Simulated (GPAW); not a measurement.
Runs of GPAW 26.7.0 on Mg. It takes space group Fm-3m (No. 225, cubic). The conventional cell has a = 6.967 Å, b = 6.967 Å, c = 6.967 Å, α = 90.00°, β = 90.00°, γ = 90.00°. Mg (site symmetry m-3m) has 8 Mg at 3.02 Å as nearest neighbours. Mg (site symmetry -43m) is surrounded by 4 Mg at 3.02 Å. The cell was built by a generator and needn't be a form met in nature.

```csv
level,potentials or basis,eigensolver,gap on the mesh (eV),pressure (GPa),relaxed volume (Å³/atom)
revPBE,"the program's PAW data sets (release 1.2.1) made for this functional, pw",-,none,0.0,(b)
BLYP,"PAW data sets generated in the run's folder for this functional, pw",davidson,none,0.0,29.37
RPBE,"the program's PAW data sets (release 1.2.1) made for this functional, pw",-,none,0.0,29.00
PBE,"GPAW PAW data sets (gpaw-data 1.2.1), pw",-,none,-0.1,-
LDA,"the program's PAW data sets (release 1.2.1) made for this functional, pw",-,none,0.0,(a)
PBEsol,"PAW data sets generated in the run's folder for this functional, pw",-,none,0.0,27.47
```

Alike in all rows: task relaxation of cell and atoms; no spin polarisation; cell relaxed; k mesh 7 × 7 × 7; cutoff (eV) 800; smearing fermi-dirac 0.05 eV.

Q: Fill in the values left out.

A: (a) 26.46; (b) 28.84.

Caveats: the real-space grid changes only in steps as the cell moves; the relaxation stopped at its first step, so nothing moved (some runs).

A gap of «none» marks a metal or a gap under the smearing width.

Wall times with 3 atoms in the input: PBE cell relaxation, 42 s; PBEsol cell relaxation, 88 s; LDA cell relaxation, 1.8 min; RPBE cell relaxation, 1.8 min; BLYP cell relaxation, 2.2 min; revPBE cell relaxation, 2.3 min. They ran on one thread of Arm Neoverse V1 or Arm Neoverse V2. The times give a sense of scale, and aren't a controlled comparison. The hosts were shared with other jobs.
